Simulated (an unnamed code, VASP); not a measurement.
AlPH3: VASP beside the unnamed code

Contents of INCAR:

```
SYSTEM = AlPH3
PREC = Accurate
ENCUT = 520
EDIFF = 1E-7
ISMEAR = 0
SIGMA = 0.05
LREAL = .False.
LASPH = .True.
NELM = 150
ALGO = Normal
ISIF = 2
LWAVE = .False.
LCHARG = .False.
ISPIN = 2
MAGMOM = 0 0 0 0 1
LORBIT = 11
LDIPOL = .True.
IDIPOL = 3
DIPOL = 0.5 0.5 0.327
GGA = PE
IVDW = 12
NBANDS = 18
```

KPOINTS

```
regular mesh
0
Gamma
  9 9 1
  0 0 0
```

Contents of POSCAR:

```
AlPH3
1.0
    3.9064435105      0.0000000000      0.0000000000
   -1.9532217553      3.3830793186      0.0000000000
    0.0000000000      0.0000000000     21.1001168416
Al P H
1 1 3
Direct
    0.3333333333      0.6666666667      0.2945180952
    0.6666666667      0.3333333333      0.2569888770
    0.3333333333      0.6666666667      0.3696717369
    0.6666666667      0.3333333333      0.1895724100
    1.0000000000      1.0000000000      0.5260689751
```

Input for the unnamed code:

```yaml
crystal:
  lattice:
    - [3.9064435105, 0.0, 0.0]
    - [-1.9532217553, 3.3830793186, 0.0]
    - [0.0, 0.0, 21.1001168416]
  atoms:
    - { symbol: Al, position: [0.3333333333, 0.6666666667, 0.2945180952] }
    - { symbol: P, position: [0.6666666667, 0.3333333333, 0.256988877] }
    - { symbol: H, position: [0.3333333333, 0.6666666667, 0.3696717369] }
    - { symbol: H, position: [0.6666666667, 0.3333333333, 0.18957241] }
    - { symbol: H, position: [1.0, 1.0, 0.5260689751], spin: 1.0 }
basis:
  ecutwfc: 420
kpoints:
  mp_grid: { grid: [9, 9, 1] }
hamiltonian:
  xc: pbe
  dispersion: d3bj
scf:
  occupations: { method: gaussian, width: 0.05 }
output:
  forces: true
  eigenvalues: true
  populations: true
magnetization:
  spin_polarized: true
efield:
  axis: 3
  dipole_correction: true
  ramp_width: 0.04
```

Alike in both runs: task single point; functional PBE; dispersion D3(BJ); k mesh 9 × 9 × 1; occupations gaussian, width 0.05 eV; collinear spin.

|  | VASP | unnamed code |
| --- | --- | --- |
| version | VASP 6.6.1 | unnamed code |
| potentials or method | VASP PAW PBE potentials, release 64 (Al, P, H) | scalar-relativistic, plane waves, PAW |
| plane-wave cutoff (eV) | 520 | 420 |
| valence electrons in the cell | 11 | 11 |

```tsv
	VASP	unnamed code	unnamed code less VASP
gap on the k mesh at the Fermi level (eV)	3.19	3.20	+0.003
least direct gap on the mesh (eV)	3.19	3.20	+0.003
rms of the force components (eV/Å)	0.012	0.003	-0.0089
net moment per atom (μB)	0.20	0.20	0.000
size of the moment on the site where the two differ most (μB)	0.38	0.95	+0.574
```

Site moments also hang on the region over which each program counts them. Atom by atom the forces differ by 0.012 eV/Å (rms over components). The unnamed code warned: «stability_check_not_made».

How long it took:

- unnamed code: 19 s of wall time on 1 thread of an Arm Neoverse V2, started by `dft run input.yaml --threads 1 --pin off --max-ram 3072MiB --backend cpu --events-out ev --progress --plain --runs-dir out`.

Each time is that of a single run on a shared host, so it is rough. A run may also have computed things that aren't shown. The unnamed code was a development build. These times show the scale of the cost.
